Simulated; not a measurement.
## Gradients and hyperfine constants around a point defect in MgO with Fe replacing Mg

Defect: Fe replacing Mg, cell charge +1, 54 atoms; a supercell of MgO (rock salt type, Fm-3m) built from a measured structure from the Crystallography Open Database (COD), with the ions relaxed around the defect (PBE).

Space group Fm-3m (No. 225); a = 12.6510 Å.

```csv
site,Wyckoff,site symmetry,x,y,z
Fe,4a,m-3m,0.0000,0.0000,0.0000
Mg2,48h,m.m2,0.1679,0.1679,0.0000
Mg5,32f,.3m,0.3332,0.1668,0.1668
Mg15,24e,4m.m,0.5000,0.5000,0.3347
O28,32f,.3m,0.1662,0.1662,0.1662
O30,24e,4m.m,0.5000,0.5000,0.1636
O32,48i,m.m2,0.5000,0.3335,0.3335
O41,4b,m-3m,0.5000,0.5000,0.5000
```

One atom of each set is listed; the run and its k-mesh use a cell of 54 atoms with edges of 8.95, 8.95, 8.95 Å.

Level of theory: DFT, PBE+U (U = 4.0 eV on Fe d), plane waves and PAW, scalar-relativistic, collinear spin, 420 eV cutoff, Γ-centred 3×3×3 k-points, Fermi–Dirac smearing 0.01 eV, cell charge +1. Start moments as typed (μB): 5 on each Fe, none on the rest. The program fits them to the shells of the files, so those used differ somewhat.

C_Q = eQV_zz/h, which is 24.18 MHz for Q = 1 b and V_zz = 10²¹ V/m²; η = (V_xx − V_yy)/V_zz.

Moments used: Q(17O) = -25.58 mb; Q(25Mg) = 199.4 mb. A dash for C_Q marks nuclei without such a moment.

A_iso = (2μ₀/3) g_e μB g_N μN ρ_s(0)/(2S h), the Fermi-contact part, from the all-electron spin density at the nucleus; none is given for heavy atoms that carry spin.

(1) List the sites by distance from the defect with their parameters.

Results:

(1) The cell carries 5 unpaired electrons (S = 5/2).

```csv
site,atoms alike,distance (Å),V_zz (10²¹ V/m²),η,C_Q (MHz),m (μB),A_iso (MHz)
Fe,1,0.00,<0.005,–,–,3.95,-17.4 (57Fe)
O30,6,2.07,2.89,0.00,-1.79,0.10,-8.8 (17O)
Mg2,12,3.00,-0.26,0.20,-1.24,0.00,-0.1 (25Mg)
O28,8,3.64,0.036,0.02,-0.022,0.00,0.0 (17O)
Mg15,6,4.23,0.49,0.00,2.37,0.00,-0.4 (25Mg)
O32,12,4.72,0.35,0.39,-0.216,0.00,-0.2 (17O)
Mg5,8,5.16,0.007,0.03,0.032,0.00,0.0 (25Mg)
O41,1,6.33,<0.005,–,≈0,0.00,0.0 (17O)
```

In the pure host every site is cubic and has no gradient, so all of these come from the defect and its images; values under about 0.05 can also be noise of the relaxation.

The impurity has 6 O at 2.07 Å. Its isomer shift, from the density at the nucleus and a line fitted to measured compounds (rms miss 0.11 mm/s), is 0.38 mm/s against α-Fe, with ΔE_Q = 0.00 mm/s.

The defect repeats with the cell of 54 atoms, so it feels its images. O32, Mg5 and O41 lie about as near to a second image as to the first, so V_zz and η there (zeros too) aren't those beside a lone defect. A uniform background compensates the cell's charge. The cell keeps the host's lattice, and with the defect in it the PBE+U pressure is 6 GPa (in a charged cell this depends on the convention for the mean potential). Semilocal functionals spread defect spins too far and underestimate core polarisation. Measured constants also hold orbital terms, which on transition-metal ions can be as large as the contact part and opposite in sign.

The run behind this (54 atoms in its input) needed 3.8 min (wall time) on 4 threads of Arm Neoverse V1, with a peak memory of 3.9 GiB. The command was `dft run input.yaml --threads 4 --pin off --max-ram 10240MiB --backend cpu --events-out ev --progress --plain --runs-dir out`. The machine was shared with other jobs. The program was a development build.
